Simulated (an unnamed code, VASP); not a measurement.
# Two plane-wave programs on Tl

INCAR

```
SYSTEM = Tl
  PREC = Accurate
  ENCUT = 600
  EDIFF = 1E-7
  ISMEAR = -1
  SIGMA = 0.1
  LREAL = .FALSE.
  LASPH = .TRUE.
  NELM = 60
  ALGO = Normal
  ISIF = 3
  LWAVE = .FALSE.
  LCHARG = .FALSE.
  GGA = RP
  IBRION = 2
  NSW = 80
  EDIFFG = -0.01
```

The input KPOINTS:

```
regular mesh
0
G
  12 12 12
  0 0 0
```

POSCAR

```
Tl
1.0
   -1.9137783729      1.9137783729      1.9137783729
    1.9137783729     -1.9137783729      1.9137783729
    1.9137783729      1.9137783729     -1.9137783729
Tl
1
Direct
    0.0000000000      0.0000000000      0.0000000000
```

Input for the unnamed code:

```yaml
crystal:
  lattice:
    - [-1.9137783729, 1.9137783729, 1.9137783729]
    - [1.9137783729, -1.9137783729, 1.9137783729]
    - [1.9137783729, 1.9137783729, -1.9137783729]
  atoms:
    - { symbol: Tl, position: [0.0, 0.0, 0.0] }
hamiltonian:
  xc: rpbe
  pseudopotentials:
    kind: paw
    paw:
      Tl: "pseudopotentials/Tl.paw"
basis:
  ecutwfc: 420
  fft_grid_basis: typed
kpoints:
  mp_grid: { grid: [12, 12, 12], shift: [0, 0, 0] }
magnetization:
  spin_polarized: false
scf:
  occupations: { method: fermi_dirac, width: 0.1 }
relax:
  max_steps: 60
  f_tol: 0.01
  cell: {}
```

The cell was built by a generator and needn't be a form met in nature.

Alike in both runs: task relaxation of cell and atoms; functional RPBE; k mesh 12 × 12 × 12; occupations fermi-dirac, width 0.1 eV; no spin polarisation.

```csv
,VASP,unnamed code
version,VASP 6.6.1,unnamed code
potentials or method,"VASP PAW PBE potentials, release 64 (Tl_d)","plane waves (420 eV) with PAW, scalar-relativistic"
plane-wave cutoff (eV),600,420
valence electrons in the cell,13,13
```

VASP gave:

| Quantity | Value |
| --- | --- |
| relaxed volume (Å³/atom) | 33.71 |
| relaxed cell length with the largest relative difference (Å) | 3.525 |
| energy change over the relaxation (meV/atom) | -88 |

Task: Estimate the unnamed code's values.

Result: Relaxed volume (Å³/atom): 33.82; relaxed cell length with the largest relative difference (Å): 3.529; energy change over the relaxation (meV/atom): -89.

Caveats: the volume moved by over 15 % (VASP); the PAW data sets were made with another functional, which shifts forces and pressure a little (VASP). The runs have no spin-orbit coupling, so splittings on Tl are missing.
